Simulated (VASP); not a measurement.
## Ba2ZrO4: relaxation of cell and atoms with PBE

Crystal: Ba2ZrO4.

```
CELL_PARAMETERS angstrom
-2.13401 2.13401 7.18943
2.13401 -2.13401 7.18943
2.13401 2.13401 -7.18943
ATOMIC_POSITIONS crystal
Ba 0.64806 0.64806 0.00000
Ba 0.35194 0.35194 0.00000
Zr 0.00000 0.00000 0.00000
O 0.85148 0.85148 0.00000
O 0.14852 0.14852 0.00000
O 0.00000 0.50000 0.50000
O 0.50000 0.00000 0.50000
```

The cell was built by a generator and needn't be a form met in nature.

```
Program                : VASP 6.6.1
Task                   : relaxation of cell and atoms
Functional             : PBE
Potentials or basis    : VASP PAW PBE potentials, release 64 (Ba_sv, Zr_sv, O)
Cutoff                 : 520 eV
k mesh                 : 5 × 5 × 5
Occupations            : gaussian, width 0.15 eV
Spin                   : no spin polarisation
Further INCAR settings : PREC = Normal; ALGO = Fast; EDIFF = 0.0001; IBRION = 2; EDIFFG = -0.08; NSW = 24; ISIF = 3
```

```json
{"Relaxed volume": "17.47 Å³/atom", "Relaxed cell": "a = 7.441 Å, b = 7.441 Å, c = 7.441 Å, α = 146.91°, β = 146.91°, γ = 47.50°", "Space group after relaxing (to 0.05 Å)": "I4/mmm (No. 139)", "Energy gained by relaxing": "38.3 meV/atom", "Ionic steps": "8", "Pressure after relaxing": "-0.4 GPa", "Largest force after relaxing": "0.080 eV/Å", "Band gap on the k mesh": "3.13 eV, indirect (least direct gap 3.21 eV)"}
```

Forces in eV/Å, atoms in the order of the input:
```
Ba   0.000  0.000  0.080
Ba   0.000  0.000 -0.080
Zr   0.000  0.000  0.000
O    0.000  0.000 -0.007
O    0.000  0.000  0.007
O    0.000  0.000  0.000
O    0.000  0.000  0.000
```

Stress tensor (GPa, compression positive):
```
-0.31  0.00  0.00
 0.00 -0.31  0.00
 0.00  0.00 -0.50
```

The path:
```
step  energy change (eV)  largest force (eV/Å)  pressure (GPa)  volume (Å³)
   1              0.0000                0.5754           -5.36       130.96
   2             -0.1352                1.0428            4.22       119.45
   3             -0.1690                0.8948            0.97       122.80
   4             -0.2335                0.2981            0.46       122.28
   5             -0.2461                0.2889            0.23       121.95
   6             -0.2673                0.1347           -0.30       122.25
   7             -0.2682                0.0972           -0.39       122.31
   8             -0.2682                0.0796           -0.37       122.32
```

Final structure:
```
Ba Zr O
1.0
    -2.11899    2.11899    6.81053
     2.11899   -2.11899    6.81053
     2.11899    2.11899   -6.81053
Ba Zr O
2 1 4
Cartesian
  0.0000 0.0000 8.8035
  0.0000 0.0000 4.8176
  0.0000 0.0000 0.0000
  0.0000 0.0000 11.4926
  2.1190 2.1190 -4.6821
  2.1190 0.0000 0.0000
  0.0000 2.1190 0.0000
```

Levels at points of the mesh, in eV from the valence-band top:
```tsv
k point	band 24	band 25	band 26	band 27	band 28	band 29	band 30	band 31	band 32	band 33
(0.00, 0.00, 0.00)	-0.79	-0.79	-0.18	-0.18	-0.07	3.13	3.85	3.85	4.33	4.36
```

Wall time 11 min on 1 thread of Intel(R) Xeon(R) Platinum 8259CL CPU @ 2.50GHz (Skylake/Cascade Lake), with other jobs on the host, peak memory 0.38 GiB.

Caveat: spin-orbit coupling is left out, which moves the levels of the heavy elements; an odd mesh through Γ misses points on the zone boundary, where band edges often lie; the relaxation stopped at a loose force limit of 0.08 eV/Å, so its end isn't a converged minimum. PBE gaps usually lie below the measured ones, often by a third to a half.
